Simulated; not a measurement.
**Equation of state of silver, diamond**

Theory: DFT, PBE, plane waves (420 eV) with PAW, scalar-relativistic.

The cell is scaled uniformly from the relaxed one, with fractional coordinates and shape fixed. Energies are extrapolated to zero smearing, pressures are those at the given smearing. Magnetic state: spin not included.

| V (Å³/atom) | E − E₀ (meV/atom) | P (GPa) |
| --- | --- | --- |
| 26.392 | 56.2 | 5.65 |
| 27.592 | 23.1 | 3.28 |
| 28.791 | 5.6 | 1.46 |
| 29.991 | 0.0 | 0.07 |
| 31.191 | 3.6 | -1.01 |
| 32.390 | 14.2 | -1.83 |
| 33.590 | 30.3 | -2.45 |

Problem. Fit a third-order Birch-Murnaghan equation.

Solution. V₀ = 30.07 Å³/atom, B₀ = 30 GPa, B₀′ = 5.6.

Cost: 7 timed runs behind this (PBE equation of state; inputs of 2 atoms) took 6.6 to 9.9 s of wall time each (median 8.4 s), on one thread (processor not recorded). The program was a development build.
